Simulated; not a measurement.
NiO₂, NiS₂, NiSe₂, NiTe₂: one prototype (2H monolayer), with O, S, Se, Te on the same site. Each was relaxed with r2SCAN in a plane-wave code, and the gaps are read on those cells (d direct, i indirect). All cells are spin-unpolarised, without nuclear motion, and some may be hypothetical.

(1) Order them by the r2SCAN gap, smallest first (an overlap counts as negative).
A. NiTe₂
B. NiS₂
C. NiO₂
D. NiSe₂

(2) And by the lattice length a, shortest first.
A. NiS₂
B. NiO₂
C. NiSe₂
D. NiTe₂

Answers

(1) A (-1.23 eV), D (-0.46 eV), C (-0.40 eV), B (-0.10 eV).

(2) B (2.720 Å), A (3.505 Å), C (3.538 Å), D (3.713 Å).

No spin-orbit coupling is included; it can move band edges with weight on the heavy atoms by tenths of an eV.

Overlapping bands make a metal at that level, for which these meshes are coarse; small forces, stresses and energy differences are uncertain.

Run times: 16 timed runs behind this (inputs of 3 atoms) took 4.4 to 33 s of wall time each (median 16 s), on 2 threads of AMD EPYC 7R13 (Zen 3), plus one NVIDIA H100 GPU for 8 of the runs. The hosts were shared, and the program was a development build.
